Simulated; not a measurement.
Single sheet of LuAs:

```
Lu As
1.0
     3.85549    0.00000    0.00000
     0.00000    3.85549    0.00000
     0.00000    0.00000   28.00000
Lu As
1 1
Direct
  0.00000 0.00000 0.49999
  0.50000 0.50000 0.50001
```

Method: DFT PBE+D3(BJ), scalar-relativistic, plane waves, PAW. Plane waves to 420 eV, a k mesh through Γ of 12×12×1 on the computed 4-atom cell and Gaussian smearing (0.10 eV); no spin polarisation. The sheet is isolated along c (Coulomb cut-off).

Two copies are stacked at this cell; shifts count in fractions of a and b, turns are about the origin, and heights relax. Binding counts from two free sheets, negative where bound; one atom of each layer keeps its place in the plane; 'not resolved' marks a semimetal whose crossing may lie between the sampled points.

Problem. Order the stackings from most to least strongly bound.
A. Upper layer shifted by (0.5, 0.5)
B. Upper layer shifted by (0, 0)
C. Upper layer shifted by (0.5, 0)

Solution. A (-162.0 meV/Å²), C (-74.6 meV/Å²), B (-11.8 meV/Å²).

Spin-orbit coupling is left out, which matters for the bands of heavy elements. The sheet is a generated trial structure of the square type, which may not exist.

The weakest stacking is also the most widely spaced: its layers lie 4.46 Å apart, against 2.85 Å in the strongest. In the strongest stacking, of the 162.0 meV/Å², the D3 dispersion term gives 31.6. A cost this high means that the layers are bonded chemically too, and that taking one out breaks bonds.

Wall time of the runs, where recorded: PBE+D3(BJ) cell relaxation (2 atoms), 6.1 s; PBE+D3(BJ) relaxation (3 runs, 4 atoms), 38 to 79 s each. They ran on 8 threads of Intel Xeon 6975P-C (Granite Rapids). Launch command: `dft run input.yaml --threads 8 --pin off --max-ram 14336MiB --backend cpu --events-out ev --progress --plain --runs-dir out`. This isn't a like-for-like benchmark. The hosts were shared with other jobs. The program was a development build.
